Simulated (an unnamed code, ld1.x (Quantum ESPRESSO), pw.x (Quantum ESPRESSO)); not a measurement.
pw.x on diamond W: one setting changed

Potential: norm-conserving Troullier–Martins (Kleinman–Bylander form), ld1.x (Quantum ESPRESSO) 7.5, PBEsol; core [Xe] 4f14, reference 5d4 6s1.5 6p0; waves: 6p (bound, empty): rc 3.35 bohr; 5d (bound): rc 1.95 bohr; 6s (bound): rc 2.05 bohr; local part: the s channel; core correction: none.

The reference run (k-mesh 8³, cutoffs 55/220 Ry, Fermi–Dirac 0.01 Ry, mixing_beta 0.4, conv_thr 1e-9, no spin) gives 1.24 GPa at 23.915 Å³/atom, where all-electron LAPW gives -0.12 GPa. This run, with its own iteration cap, changes nbnd to 4, a wrong or extreme entry chosen on purpose.

```
&control
  calculation='scf', prefix='x', pseudo_dir='./', outdir='./tmp', tstress=.true., disk_io='none'
/
&system
  ibrav=0, nat=2, ntyp=1, ecutwfc=55, ecutrho=220, nbnd=4,
  occupations='smearing', smearing='fd', degauss=0.01
/
&electrons
  conv_thr=1e-09, mixing_beta=0.4, electron_maxstep=70
/
ATOMIC_SPECIES
W 1.0 W.UPF
CELL_PARAMETERS angstrom
  0.00000000 2.88108980 2.88108980
  2.88108980 0.00000000 2.88108980
  2.88108980 2.88108980 0.00000000
ATOMIC_POSITIONS crystal
W 0.0000 0.0000 0.0000
W 0.2500 0.2500 0.2500
K_POINTS automatic
8 8 8 0 0 0
```

```bash
pw.x < W.scf.in > W.scf.out
```

**Question.** How does the run end?

**Answer.** It stops with "setup: too few bands". There must be at least as many bands as half the electrons, and more with smearing.

```
Error in routine setup (1):
     too few bands
```

One of the runs behind this took 3.7 s of wall time on one thread of Arm Neoverse V1. The host was shared with other jobs, which can slow a run.
